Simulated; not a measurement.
# GdZn in the CsCl-type structure

Level of theory: DFT, PBE, scalar-relativistic, collinear spin; plane waves to 420 eV with PAW datasets, Γ-centred 10×10×10 mesh, 0.05 eV Gaussian smearing. The datasets are the program's generated set soft_2.

```
Gd Zn
1.0
     3.60620    0.00000    0.00000
     0.00000    3.60620    0.00000
     0.00000    0.00000    3.60620
Gd Zn
1 1
Direct
  0.00000 0.00000 0.00000
  0.50000 0.50000 0.50000
```

The start was a prototype's sites filled with these elements; the Crystallography Open Database holds the compound in this structure.

```yaml
Space_group: Pm-3m (No. 221)
Volume: 23.45 Å³/atom
Band_gap: zero (metallic)
Magnetic_state: ferromagnetic
Site_spin_moments: Gd 7.16 μB
Spin_moment_of_the_cell: 7.55 μB
Bader_charges: Gd 1.06; Zn -1.06 e
f_electrons_orthogonalised_atomic_orbitals: Gd 7.12
Formation_energy_from_the_elements_0_K_uncorrected: -0.36 eV/atom
Bulk_modulus_Birch–Murnaghan: 55 GPa
Pressure_derivative_B0′: 4.1
```

Task: Estimate the density of states at the Fermi level at this level of theory (PBE).

Result: 1.1 states/(eV·atom).

**The experiment.** The Crystallography Open Database holds a cell as deposited of cubic GdZn (space group Pm-3m), temperature not stated (1981): a = 3.618 Å, 23.68 Å³/atom.

**Comparison.** The computed cell (3.606 Å, 23.45 Å³/atom) differs from the database's by −1.0 % in volume, about −0.3 % in length. PBE more often overestimates volumes; a smaller cell is partly the thermal expansion and zero-point motion that the static lattice lacks, roughly 1.0 to 2.4 % in volume at 300 K (room temperature assumed) by Grüneisen's rule, γ·3k_BT/(B0·V0) with γ of 1 to 2.5.

Without a U the 4f levels of Gd lie too near the Fermi level, so their share of the states there, and what hangs on it, is overstated. Spin–orbit coupling, which matters for such heavy elements, is left out. Site moments are of spin, integrated over atomic spheres. The moments were started parallel, and the real magnetic order may be another.

Timing: 8 of the runs behind this (inputs of 2 atoms) needed 5.3 to 18 s of wall time each (median 6.8 s), on 2 threads of Arm Neoverse V2. Launch command: `dft run input.yaml --threads 2 --pin off --max-ram 2662MiB --backend cpu --events-out ev --progress --plain --runs-dir out`. The hosts were shared, so the times are rough. The program was a development build.
